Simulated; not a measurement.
## Forms of Si3B5: one energy to predict

Level of theory: DFT PBE, scalar-relativistic, plane waves, PAW. All cells share a 420 eV cutoff and Γ-centred k meshes spaced at most about 0.3 Å⁻¹ (about 0.25 or finer for metals, 2π included). No spin polarisation.

All energies are static (0 K, no zero-point motion). Rows are sorted by volume; energies count from the lowest form computed. Coordination counts B atoms around Si (those within 1.25 times the shortest such distance or 1.15 times the sum of covalent radii, 1.27 where that leaves under three; a plus sign parts nearer from farther groups; the shortest distance is added where it exceeds 1.18 times the sum of covalent radii; a slash parts the counts of unlike sites). The table shows 5 of 6 forms computed.

```csv
row,form,source,atoms,coordination,V (Å³/atom),gap on mesh (eV),ΔE (meV/atom)
1,P-62m,invented,8,Si 10,8.9,0,284
2,P4mm,invented,8,Si 4,10.2,0,328
3,R3m,invented,8,Si 3/3+3 from 3.3 Å,10.7,0,?
4,C2,invented,8,Si 3+1/14 from 3.3 Å,10.9,0,0
5,P-4m2,invented,8,Si 2/12+2 from 3.7 Å,11.5,0,275
```

The cell of row 3:

```xyz
8
Lattice="1.5463 0.8927 10.3735 -1.5463 0.8927 10.3735 0.0000 -1.7855 10.3735" Properties=species:S:1:pos:R:3 pbc="T T T"
Si    0.0000    0.0000   30.5865
Si    0.0000    0.0000    1.8382
Si    0.0000    0.0000   24.4203
B     0.0000    0.0000   15.0161
B     0.0000    0.0000   16.7122
B     0.0000    0.0000    7.3160
B     0.0000    0.0000    8.9846
B     0.0000    0.0000   27.3876
```

Q: Estimate the missing energy, and say where the row ranks.

A: 200 meV/atom, which puts it above row 4 and below row 5. Counting B atoms around Si, row 3 has Si 3/3+3 from 3.3 Å and the lowest form (row 4) has Si 3+1/14 from 3.3 Å. Row 3 holds Si–Si pairs (shortest 2.37 Å) and B–B nets (shortest 1.67 Å); the lowest form (row 4) holds Si–Si nets (shortest 2.33 Å) and B–B nets (shortest 1.72 Å).

An observed structure of this formula, if there is one, may be missing.

Even the lowest of the cells shown lies +0.29 eV/atom against the elements. Cells relaxed within their symmetry can be saddle points. Some structure types and database cells were kept out of the candidates from the start, so a known form may be missing.

The C2 cell lies well below the other computed forms, but neither density nor the number of B neighbours around Si orders the energies: the densest cell and the most open one are nearly level, at 284 and 275 meV/atom. The preference probably reflects how well each cell reconciles directional Si–Si bonding with the multicentre bonding of electron-poor boron. In the R3m cell, silicon layers share the short in-plane repeat of the boron slab. This compresses them laterally relative to diamond-type silicon and forces steep buckling with elongated Si–Si contacts, a plausible source of the estimated penalty against C2.

The zero gaps say little about bonding, since each cell holds one formula unit with an odd number of valence electrons and must have a partly filled band without spin polarisation. The positive energy against the elements means that even C2 is unstable to separation into silicon and boron. Cells this small cannot accommodate the B12 icosahedra typical of known boron-rich silicon borides, so the comparison doesn't test that bonding motif.
